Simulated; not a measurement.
System: Cs2PdBr6, a cell derived from the structure in space group 225 by a strain and random displacements, 9 atoms in the cell.

All numbers below come from PBE, all-electron LAPW, point nucleus.

k-mesh 2×2×2 Γ-centred; Fermi–Dirac smearing of 0.15 eV; no spin polarisation; no spin–orbit coupling.

```
Cs Pd Br
1.0
     0.03925    5.36092    5.25696
     5.27446    0.08694    5.20927
     5.29675    5.33551    0.06465
Cs Pd Br
2 1 6
Direct
  0.19810 0.21740 0.73620
  0.70726 0.72804 0.22783
  0.95530 0.96937 0.48005
  0.72073 0.19726 0.71573
  0.21253 0.71758 0.25282
  0.18374 0.72998 0.72230
  0.72687 0.20037 0.23906
  0.19620 0.19560 0.25041
  0.73333 0.73406 0.71951
```

Forces on the other atoms:

```tsv
atom	Fx (eV/Å)	Fy (eV/Å)	Fz (eV/Å)
Cs2	-0.021	0.162	-0.098
Pd3	-0.580	0.424	0.441
Br4	0.652	-0.179	0.106
Br5	-0.059	-0.232	-0.035
Br6	0.007	0.292	0.104
Br8	0.068	-0.158	0.774
Br9	-0.061	-0.208	-1.335
```

**Question.** What forces (eV/Å) act on Br7 and Cs1, and what is the pressure?

**Answer.** Br7: (0.093, -0.195, 0.019); Cs1: (-0.100, 0.093, 0.024). The pressure is 3.26 GPa.

The k-mesh is coarse, so these values belong to this mesh and can lie far from the converged ones.
